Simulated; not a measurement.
**Polymorphs of Pr4Hg**

All numbers below come from an electronic-structure code, DFT PBE, scalar-relativistic, plane waves, PAW, and for the lanthanide a 4f-in-core norm-conserving potential. Settings: cutoff 660 eV, Γ-centred meshes spaced at most about 0.3 Å⁻¹, and about 0.25 Å⁻¹ or finer for metals (2π included), Gaussian smearing. No spin polarisation.

The zero of energy is the elements' standard structures at the same level; no fitted shifts are applied. The references include crystalline Hg.

These are static total energies at zero pressure. Only the structures computed here compete, so a lower one can exist. For metals, differences of a few meV/atom aren't resolved. Spin–orbit coupling, which can matter for Hg, is left out.

Invented guesses were relaxed alike, and ends that match in structure were merged. ΔE counts from the first row. Coordination counts all near atoms (those within 1.25 times the shortest distance at each site; a plus sign parts nearer from farther groups; a slash parts the counts of unlike sites). The ends were matched against large subsets of the Crystallography Open Database and the Materials Project, so a missing match doesn't prove that a structure is unreported.

```csv
#,reached from,type and space group,atoms,Å³/atom,coordination,ΔE (meV/atom),gap on mesh (eV),in databases
1,"a relaxed cell, shaken at random and relaxed again",P2_1/m (No. 11),10,34.3,"Pr 12/3+9, Hg 8+2",0,0.00,no match
2,Co4H type (P-3m1),P-3m1 (No. 164),5,34.4,"Pr 12/3+9, Hg 6+6",2,0.00,no match
3,FeCl4 type (Cmmm),Cmmm (No. 65),5,37.1,"Pr 1+6/2+7, Hg 6+2",150,0.00,no match
4,OsCl4 type (Cmmm),Cmmm (No. 65),5,37.1,"Pr 1+7/2+6, Hg 6+2",183,0.00,no match
```

The first two are tied within the noise. The first: Space group P2_1/m (No. 11), monoclinic, a = 6.509 Å, b = 3.788 Å, c = 13.895 Å, β = 90.3°. Pr on its first site has 3 Hg at 3.27–3.28 Å and 9 Pr at 3.77–3.90 Å; Pr on its second site is surrounded by 3 Hg at 3.27–3.30 Å and 9 Pr at 3.55–3.80 Å; Pr on its third site is surrounded by 12 Pr at 3.55–3.85 Å; around Pr on its fourth site lie 12 Pr at 3.59–3.90 Å; around Hg lie 2 Hg at 3.26 Å, 6 Pr at 3.27–3.30 Å and 2 Hg at 3.79 Å. Its energy over the elements is −0.11 eV/atom. Whether it is stable depends on the other phases of the system, which aren't compared here. An observed structure of this formula, if there is one, may be missing.

```cif
data_structure
_symmetry_space_group_name_H-M 'P2_1/m'
_symmetry_Int_Tables_number 11
_cell_length_a 6.5087
_cell_length_b 3.7879
_cell_length_c 13.8953
_cell_angle_alpha 90.000
_cell_angle_beta 90.337
_cell_angle_gamma 90.000
_cell_volume 342.58
loop_
_atom_site_label
_atom_site_type_symbol
_atom_site_symmetry_multiplicity
_atom_site_Wyckoff_symbol
_atom_site_fract_x
_atom_site_fract_y
_atom_site_fract_z
_atom_site_occupancy
Pr1 Pr 2 e 0.08340 0.75000 0.84050 1
Pr2 Pr 2 e 0.58034 0.25000 0.81030 1
Pr3 Pr 2 e 0.07638 0.75000 0.38775 1
Pr4 Pr 2 e 0.59065 0.25000 0.39407 1
Hg1 Hg 2 e 0.70365 0.75000 0.99376 1
```

The second: Space group P-3m1 (No. 164), trigonal, a = 3.767 Å, c = 13.985 Å. Pr on its first site has 3 Hg at 3.30 Å and 9 Pr at 3.68–3.77 Å; around Pr on its second site lie 12 Pr at 3.68–3.77 Å; Hg is surrounded by 6 Pr at 3.30 Å and 6 Hg at 3.77 Å. Counting all near atoms, the first has Pr 12/3+9, Hg 8+2 and the second has Pr 12/3+9, Hg 6+6. Cells relaxed within their symmetry can be saddle points.

```yaml
crystal:
  lattice:
    - [3.76684, 0.00000, 0.00000]
    - [-1.88342, 3.26218, 0.00000]
    - [0.00000, 0.00000, 13.98458]
  atoms:
    - { symbol: Pr, position: [0.33333, 0.66667, 0.82255] }
    - { symbol: Pr, position: [0.33333, 0.66667, 0.39011] }
    - { symbol: Pr, position: [0.66667, 0.33333, 0.17745] }
    - { symbol: Pr, position: [0.66667, 0.33333, 0.60989] }
    - { symbol: Hg, position: [0.00000, 0.00000, 0.00000] }
```

Some candidate types were left out of the draw beforehand, so a known form may be missing.

The lanthanide is trivalent by construction, without f bands, f moments or other valences. The reference runs of the other elements, and any phases without the lanthanide, used 420 eV, which shifts energies against them by under 10 meV/atom. The lanthanide's reference is the lowest of its hcp, dhcp and fcc cells.
